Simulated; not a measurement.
Method: DFT PBE, scalar-relativistic, plane waves, PAW. All cells share a 420 eV cutoff and Γ-centred k meshes spaced at most about 0.3 Å⁻¹ (about 0.25 or finer for metals, 2π included). No spin polarisation.

Each guess is relaxed in cell and atoms at zero pressure, on a coarse mesh first where it starts far from rest and then on a converged one. The steps can't lower the symmetry of the start, but it can rise. Energies are static (0 K, no zero-point motion).

Two unrelaxed guesses for Sn₃W:

A.

```
Sn W
1.0
     4.55143    0.00000    0.00000
     0.00000    4.55143    0.00000
     0.00000    0.00000    4.16003
Sn W
3 1
Direct
  0.00000 0.50000 0.50000
  0.50000 0.00000 0.50000
  0.50000 0.50000 0.00000
  0.00000 0.00000 0.00000
```

B.

```
Sn W
1.0
     0.00000    3.93767    3.93767
     3.93767    0.00000    3.93767
     3.93767    3.93767    0.00000
Sn W
3 1
Cartesian
  1.9688 1.9688 1.9688
  3.9377 3.9377 3.9377
  5.9065 5.9065 5.9065
  0.0000 0.0000 0.0000
```

Question: Do they relax into the same structure? If not, which is lower?

Answer: No. A ends lower, by 61 meV/atom. A: P4/mmm at 21.5 Å³/atom → P4/mmm at 22.1 Å³/atom; B: Fm-3m at 30.5 Å³/atom → Fm-3m (BiF3 (D0_3) type) at 22.4 Å³/atom. Counting all near atoms (those within 1.25 times the shortest distance at each site; a plus sign parts nearer from farther groups), the end of A and the end of B both have Sn 8+6, W 8+6. End of A. Conventional cell: a = 4.952 Å, c = 3.604 Å. Sn on a site of symmetry mmm has 4 Sn at 3.06 Å, 4 W at 3.06 Å and 6 Sn at 3.50–3.60 Å; around Sn on a site of symmetry 4/mmm lie 8 Sn at 3.06 Å, 4 W at 3.50 Å and 2 Sn at 3.60 Å; W has 8 Sn at 3.06 Å, 4 Sn at 3.50 Å and 2 W at 3.60 Å. End of B. Conventional cell: a = 7.104 Å. Sn on a site of symmetry -43m has 4 Sn at 3.08 Å, 4 W at 3.08 Å and 6 Sn at 3.55 Å; Sn on a site of symmetry m-3m has 8 Sn at 3.08 Å and 6 W at 3.55 Å; around W lie 8 Sn at 3.08 Å and 6 Sn at 3.55 Å.

Ends held by symmetry can be saddle points. Neither end is the lowest form computed: that has the ReO3 type, space group Pm-3m (No. 221) and lies 0.36 eV/atom below the better end. Even the lowest of the cells shown lies +0.78 eV/atom against the elements. Spin–orbit coupling, which can matter for W, is left out. Some types were kept out of the candidates beforehand, so the set may lack a known form.
